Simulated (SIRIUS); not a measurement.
# TiTe (P1) in SIRIUS: single point with PBE

Aim: the single point of TiTe with PBE.

Everything below comes from runs of SIRIUS 7.10.0. Logs are shortened: lines on timing, memory, paths and dates and some standing lists are left out, and cuts for length are marked. The log counts tension as positive stress, the text compression.

## Step 1: The cell of the first run

The typed cell holds 2 atoms: a = 3.631 Å, b = 3.631 Å, c = 3.631 Å, α = 90.00°, β = 90.00°, γ = 90.00°.

The cell comes from a database or a generator and needn't be the stable form of this composition.

## Step 2: Single point, PBE (atoms moved at random, drawn with an rms of 0.05 Å)

File sirius.json:

```json
{
  "control": {
    "processing_unit": "cpu",
    "verbosity": 2,
    "num_bands_to_print": 22,
    "print_forces": true,
    "print_stress": true
  },
  "parameters": {
    "electronic_structure_method": "pseudopotential",
    "xc_functionals": ["XC_GGA_X_PBE", "XC_GGA_C_PBE"],
    "gk_cutoff": 9.2,
    "pw_cutoff": 18.4,
    "ngridk": [7, 7, 7],
    "shiftk": [0, 0, 0],
    "smearing": "fermi_dirac",
    "smearing_width": 0.0018374661,
    "num_bands": 22,
    "num_mag_dims": 0,
    "num_dft_iter": 100,
    "energy_tol": 1e-08,
    "density_tol": 1e-06
  },
  "iterative_solver": {
    "type": "davidson",
    "min_tolerance": 1e-09,
    "tolerance_scale": [0.1, 0.25]
  },
  "mixer": {
    "type": "anderson",
    "beta": 0.7,
    "max_history": 8
  },
  "settings": {
    "tol_ne": 1e-10,
    "pseudo_grid_cutoff": 6.5
  },
  "unit_cell": {
    "lattice_vectors": [
      [6.861771529813, 0.0, 0.0],
      [0.0, 6.861771529813, 0.0],
      [0.0, 0.0, 6.861771529813]
    ],
    "atom_coordinate_units": "lattice",
    "atom_types": ["Ti", "Te"],
    "atom_files": {
      "Ti": "Ti.json",
      "Te": "Te.json"
    },
    "atoms": {
      "Ti": [
        [0.009064, 0.001931, -0.002578]
      ],
      "Te": [
        [0.488584, 0.501595, 0.500256]
      ]
    }
  }
}
```

Potentials or basis: PseudoDojo 0.4.1 PBE standard (scalar relativistic).

The run is started by

```
upf_to_json Ti.upf
upf_to_json Te.upf
OMP_NUM_THREADS=1 sirius.scf --input=sirius.json --output=out.json --task=0
```

What it wrote:

```text
[info] SIRIUS version : 7.10.0
[info] number of MPI ranks           : 1
[info] MPI grid                      : 1 1
[info] maximum number of OMP threads : 1
[fft] FFT context for density and potential
[fft] =====================================
[fft]   comm size                             : 1
[fft]   plane wave cutoff                     : 18.4
[fft]   grid size                             : 45 45 45   total : 91125
[fft]   grid limits                           : -22 22   -22 22   -22 22
[fft]   number of G-vectors within the cutoff : 16941
[fft]   local number of G-vectors             : 16941
[fft]   number of G-shells                    : 913
[fft] FFT context for coarse grid
[fft] =====================================
[fft]   comm size                             : 1
[fft]   plane wave cutoff                     : 18.4
[fft]   grid size                             : 45 45 45   total : 91125
[fft]   grid limits                           : -22 22   -22 22   -22 22
[fft]   number of G-vectors within the cutoff : 16941
[fft]   local number of G-vectors             : 16941
[fft]   number of G-shells                    : 913
[unit cell] lattice vectors
[unit cell]   a1 :       6.8617715298      0.0000000000      0.0000000000
[unit cell]   a2 :       0.0000000000      6.8617715298      0.0000000000
[unit cell]   a3 :       0.0000000000      0.0000000000      6.8617715298
[unit cell] reciprocal lattice vectors
[unit cell]   b1 :       0.9156797599      0.0000000000      0.0000000000
[unit cell]   b2 :       0.0000000000      0.9156797599      0.0000000000
[unit cell]   b3 :       0.0000000000      0.0000000000      0.9156797599
[unit cell] unit cell volume :       323.07902305 [a.u.^3]
[unit cell] 1/sqrt(omega)    :         0.05563468
[unit cell] MT volume        :         0.00000000 ( 0.00%)
[unit cell] IT volume        :       323.07902305 (100.00%)
[unit cell] number of atom types : 2
[unit cell] type id : 0 symbol : Ti mt_radius :  15.850000 num_atoms : 1
[unit cell] type id : 1 symbol : Te mt_radius :  12.930000 num_atoms : 1
[unit cell] total number of atoms : 2
[unit cell] number of symmetry classes : 2
[unit cell] number of PAW atoms : 0
[unit cell] atom id  type id  class id             position                      vector_field
[unit cell] ------------------------------------------------------------------------------------------
[unit cell]      0        0        0      0.00906   0.00193  -0.00258      0.00000   0.00000   0.00000
[unit cell]      1        1        1      0.48858   0.50160   0.50026      0.00000   0.00000   0.00000
[unit cell] atom id         position (Cartesian, a.u.)
[unit cell] ---------------------------------------------
[unit cell]      0       0.062195    0.013250   -0.017690
[unit cell]      1       3.352552    3.441830    3.432642
[unit cell] class id : 0 atom id : 0
[unit cell] class id : 1 atom id : 1
[unit cell] minimum bond length:     5.849746
[unit cell] total number of pseudo wave-functions: 19
[sym] space group number   : 1
[... 318 lines left out ...]
[find] Total energy                   :    -164.23329080 (Ha),    -328.46658160 (Ry)
[find] Free energy (E-TS)             :    -164.23386861 (Ha),    -328.46773722 (Ry)
[find] band gap (eV)                  :       0.00000000
[find] Efermi                         :       0.44704361
[find] iteration : 10, RMS : 9.009502394804e-08, energy difference : -4.023377186968e-10
[find] Hartree energy of density residual : 2.922753817574e-12
[find] bands are converged : false
[find] iterative solver converged : true
[find] converged after 11 SCF iterations!
[find] Charges and magnetic moments
[find] --------------------------------------------------------------------------------
[find] total charge          : 28.000000
[find] Energy
[find] --------------------------------------------------------------------------------
[find] valence_eval_sum               :     -14.52590093
[find] <rho|V^{XC}>                   :     -24.77196356
[find] <rho|E^{XC}>                   :     -33.33660077
[find] <mag|B^{XC}>                   :       0.00000000
[find] <rho|V^{H}>                    :      72.06007125
[find] one-electron contribution      :     -61.81400862 (Ha),    -123.62801725 (Ry)
[find] hartree contribution           :      36.03003562
[find] xc contribution                :     -33.33660077
[find] ewald contribution             :    -105.11271887
[find] PAW contribution               :       0.00000000
[find] smearing (-TS)                 :      -0.00057781
[find] SCF correction                 :       0.00000184
[find] Total energy                   :    -164.23329080 (Ha),    -328.46658160 (Ry)
[find] Free energy (E-TS)             :    -164.23386861 (Ha),    -328.46773722 (Ry)
[find] band gap (eV)                  :       0.00000000
[find] Efermi                         :       0.44704361
[ground_state] === stress tensor components [kbar] ===
[ground_state] === stress_kin ===
[ground_state] -48918.600303   -0.191848    1.618651
[ground_state]    -0.191848-48919.882778    0.026521
[ground_state]     1.618651    0.026521-48919.858605
[ground_state] === stress_har ===
[ground_state] -10876.632467   -0.587222    4.952377
[ground_state]    -0.587222-10967.824112    0.082027
[ground_state]     4.952377    0.082027-10966.095367
[ground_state] === stress_ewald ===
[ground_state] 31998.388985   -1.027847    8.667898
[ground_state]    -1.02784731859.647166    0.143516
[ground_state]     8.667898    0.14351631862.277835
[ground_state] === stress_vloc ===
[ground_state]  2669.024958    1.712008  -14.437687
[ground_state]     1.712008 2901.021267   -0.239066
[ground_state]   -14.437687   -0.239066 2896.621459
[ground_state] === stress_xc ===
[ground_state] -7454.747854   -0.002804    0.023648
[ground_state]    -0.002804-7454.865886    0.000394
[ground_state]     0.023648    0.000394-7454.863634
[ground_state] === stress_core ===
[ground_state] 14564.953624    0.000874   -0.007340
[ground_state]     0.00087414564.975682   -0.000119
[ground_state]    -0.007340   -0.00011914564.975311
[ground_state] === stress_nonloc ===
[ground_state] 18125.185080    0.045037   -0.380052
[ground_state]     0.04503718125.653503   -0.006343
[ground_state]    -0.380052   -0.00634318125.645608
[ground_state] === stress_us_nl ===
[ground_state] 18125.185080    0.045037   -0.380052
[ground_state]     0.04503718125.653503   -0.006343
[ground_state]    -0.380052   -0.00634318125.645608
[ground_state] === stress_total ===
[ground_state]   107.572023   -0.051802    0.437496
[ground_state]    -0.051802  108.724842    0.006930
[ground_state]     0.437496    0.006930  108.702608
[ground_state] ==== total Forces in Ha/bohr =====
[ground_state] atom:    0, force:      -0.0001136     -0.0000023      0.0000196
[ground_state] atom:    1, force:       0.0001099      0.0000022     -0.0000192
[ground_state] ==== ultrasoft contribution from Qij =====
[ground_state] atom:    0, force:       0.0000000      0.0000000      0.0000000
[ground_state] atom:    1, force:       0.0000000      0.0000000      0.0000000
[ground_state] ==== non-local contribution from Beta-projector =====
[ground_state] atom:    0, force:       0.0124696      0.0002060     -0.0017373
[ground_state] atom:    1, force:      -0.0095445     -0.0001549      0.0013055
[ground_state] ==== contribution from local potential =====
[ground_state] atom:    0, force:       0.3370125      0.0055630     -0.0469156
[ground_state] atom:    1, force:      -0.3399207     -0.0056141      0.0473448
[ground_state] ==== contribution from core density =====
[ground_state] atom:    0, force:      -0.0006195     -0.0000102      0.0000863
[ground_state] atom:    1, force:       0.0006018      0.0000100     -0.0000838
[ground_state] ==== Ewald forces from ions =====
[ground_state] atom:    0, force:      -0.3489771     -0.0057611      0.0485863
[ground_state] atom:    1, force:       0.3489771      0.0057611     -0.0485863
[~DFT_ground_state] local op. applied: 93977
[~DFT_ground_state] evp. work count: 16870.8
[~DFT_ground_state] number of iterative solver steps: 6003
```

Wall time 4.5 min (1 thread of Arm Neoverse V2, shared host); peak memory 1.5 GiB.

Results:

| Item | Value |
| --- | --- |
| Free energy | -4469.0312 eV |
| Pressure | -10.8 GPa |
| Largest force | 0.006 eV/Å |
| Band gap on the k mesh | none (metal or under the smearing width) |

Forces on the atoms (eV/Å):
```
Ti  -0.006  0.000  0.001
Te   0.006  0.000 -0.001
```
